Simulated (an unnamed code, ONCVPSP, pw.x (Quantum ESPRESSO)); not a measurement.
## Sc (Z = 21): does the ONCV potential hold in the solid?

ONCVPSP 4.0.1 input, shortened (lines: element, Z, core and valence counts, functional; n l f; lmax; l rc ep ncon nbas qcut; lloc lpopt rc5 dvloc0; l nproj debl; icmod fcfact rcfact), PBE, scalar-relativistic:

```
  Sc 21.00    3    4        4      upf
    1    0    2.00
    2    0    2.00
    2    1    6.00
    3    0    2.00
    3    1    6.00
    3    2    1.00
    4    0    2.00
    2
    0    1.80    0.00    3    6    5.30
    1    1.10    0.00    3    8    8.20
    2    2.65    0.00    4    9    5.60
    4    5    0.75    4.00
    0    2    4.00
    1    2    3.90
    2    2    3.70
    3    4.50    1.40
```

Crystal test: fcc Sc in pw.x 7.5, no spin, 12³ k-points, Fermi–Dirac smearing 0.01 Ry, cutoffs 80/320 Ry. The lattice is a test structure that the element need not adopt, and mesh and smearing are coarse.

pw.x input:

```
&control
  calculation='scf', prefix='x', pseudo_dir='./', outdir='./tmp', tstress=.true., disk_io='none'
/
&system
  ibrav=0, nat=1, ntyp=1, ecutwfc=80, ecutrho=320, nbnd=13,
  occupations='smearing', smearing='fd', degauss=0.01
/
&electrons
  conv_thr=1e-09, mixing_beta=0.4, electron_maxstep=70
/
ATOMIC_SPECIES
Sc 1.0 Sc.UPF
CELL_PARAMETERS angstrom
  0.00000000 2.31629884 2.31629884
  2.31629884 0.00000000 2.31629884
  2.31629884 2.31629884 0.00000000
ATOMIC_POSITIONS crystal
Sc 0.0000 0.0000 0.0000
K_POINTS automatic
12 12 12 0 0 0
```

```bash
pw.x < Sc.scf.in > Sc.scf.out
```

How does the run end?

It converges; the pressure is 0.58 GPa against 0.01 GPa from all-electron LAPW. Atomic configuration tests: 1 of 4 tests not solved or not reliable. The log shows:

```
     charge density cutoff     =     320.0000  Ry
     scf convergence threshold =      1.0E-09
     Exchange-correlation= PBE
     number of k points=    72  Fermi-Dirac smearing, width (Ry)=  0.0100
     iteration #  1     ecut=    80.00 Ry     beta= 0.40
     total energy              =     -97.60338089 Ry
     estimated scf accuracy    <       0.00834382 Ry
     iteration #  2     ecut=    80.00 Ry     beta= 0.40
     total energy              =     -97.60401455 Ry
     estimated scf accuracy    <       0.00088250 Ry
     iteration #  3     ecut=    80.00 Ry     beta= 0.40
     total energy              =     -97.60415496 Ry
     estimated scf accuracy    <       0.00007934 Ry
     iteration #  4     ecut=    80.00 Ry     beta= 0.40
     total energy              =     -97.60416602 Ry
     estimated scf accuracy    <       0.00000191 Ry
     iteration #  5     ecut=    80.00 Ry     beta= 0.40
     total energy              =     -97.60416636 Ry
     estimated scf accuracy    <       0.00000102 Ry
     iteration #  6     ecut=    80.00 Ry     beta= 0.40
     total energy              =     -97.60416657 Ry
     estimated scf accuracy    <       0.00000002 Ry
     iteration #  7     ecut=    80.00 Ry     beta= 0.40
     total energy              =     -97.60416656 Ry
     estimated scf accuracy    <          6.8E-09 Ry
     iteration #  8     ecut=    80.00 Ry     beta= 0.40
     the Fermi energy is     9.2578 ev
!    total energy              =     -97.60416657 Ry
     estimated scf accuracy    <          3.7E-10 Ry
     smearing contrib. (-TS)   =      -0.00855167 Ry
     The total energy is F=E-TS. E is the sum of the following terms:
     one-electron contribution =     -38.10194564 Ry
     hartree contribution      =      21.13799407 Ry
     xc contribution           =     -17.26100872 Ry
     ewald contribution        =     -63.37065460 Ry
     convergence has been achieved in   8 iterations
          total   stress  (Ry/bohr**3)                   (kbar)     P=        5.78
     Message from routine punch:
     Nothing written, as per user request (disk_io='none')
```

Timing: one of the runs behind this, made with ONCVPSP, took 5.6 s (wall time) on one thread (processor not recorded). Launch command: `oncvpsp.x < Sc.dat > Sc.out`.
